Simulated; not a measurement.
Computed with an electronic-structure code, DFT PBE, scalar-relativistic, plane waves, PAW. Cutoff 420 eV, Γ-centred meshes of about 0.25 Å⁻¹ or finer for metals and 0.3 Å⁻¹ for insulators (2π included), Gaussian smearing. No spin polarisation.

Relaxed forms of Sc2NF3:

Cell 1. Space group P2_1 (No. 4), monoclinic, a = 5.405 Å, b = 5.424 Å, c = 6.259 Å, β = 115.4°. Around Sc on its first site lie 3 F at 2.04–2.13 Å, 2 N at 2.12–2.18 Å and 1 F at 2.28 Å; around Sc on its second site lie 3 F at 2.04–2.13 Å, 2 N at 2.12–2.18 Å and 1 F at 2.28 Å; N is surrounded by 4 Sc at 2.12–2.18 Å and 4 F at 2.73–2.77 Å; around F on its first site lie 2 Sc at 2.06 Å and 3 F at 2.51–2.64 Å; 2 more sites not described.

Cell 2. Space group P-4m2 (No. 115), tetragonal, a = 3.653 Å, c = 5.232 Å. Around Sc lie 2 F at 2.14 Å, 2 N at 2.14 Å and 4 F at 2.36 Å; N is surrounded by 4 Sc at 2.14 Å and 6 F at 2.58–2.62 Å; around F on its first site lie 4 Sc at 2.36 Å and 6 F at 2.58–2.62 Å; F on its second site is surrounded by 4 Sc at 2.36 Å, 4 F at 2.58 Å and 2 N at 2.62 Å; 1 more site not described.

Problem. Order them by Kohn–Sham gap, widest first, and say which is lowest in energy.

Solution. Gaps on the mesh: 3.03 eV for cell 1, 2.67 eV for cell 2. Lowest in energy is cell 1; cell 2 lies 115 meV/atom higher. The lowest form also has the widest gap. Counting F or N atoms around Sc (for each partner element, those within 1.25 times its shortest distance or 1.15 times the sum of covalent radii, where it is the nearest in units of that sum or under 1.3): cell 1 (P2_1, 13.8 Å³/atom) has Sc 6; cell 2 (P-4m2, 11.6 Å³/atom) has Sc 8.

Gaps are read on each cell's k mesh and can be smaller between its points; Kohn–Sham gaps at this level usually fall short of measured ones. With atoms moved at random, cell 1 came back. Cell 2 had no clear such test and can be a saddle point. Some structure types and database cells were kept out of the candidates from the start, so a known form may be missing.

Wall time of the runs, where recorded: PBE cell relaxation (2 runs, 6 to 12 atoms), 23 s to 1.7 min each on 1 to 4 threads; PBE phonon run, 15 min on 3 threads. They ran on Arm Neoverse V2. Launch command of the longest: `dft run input.yaml --threads 3 --pin off --max-ram 7680MiB --backend cpu --events-out ev --progress --plain --runs-dir out`. The times give a sense of scale, and aren't a controlled comparison. The hosts were shared, and the program was a development build.
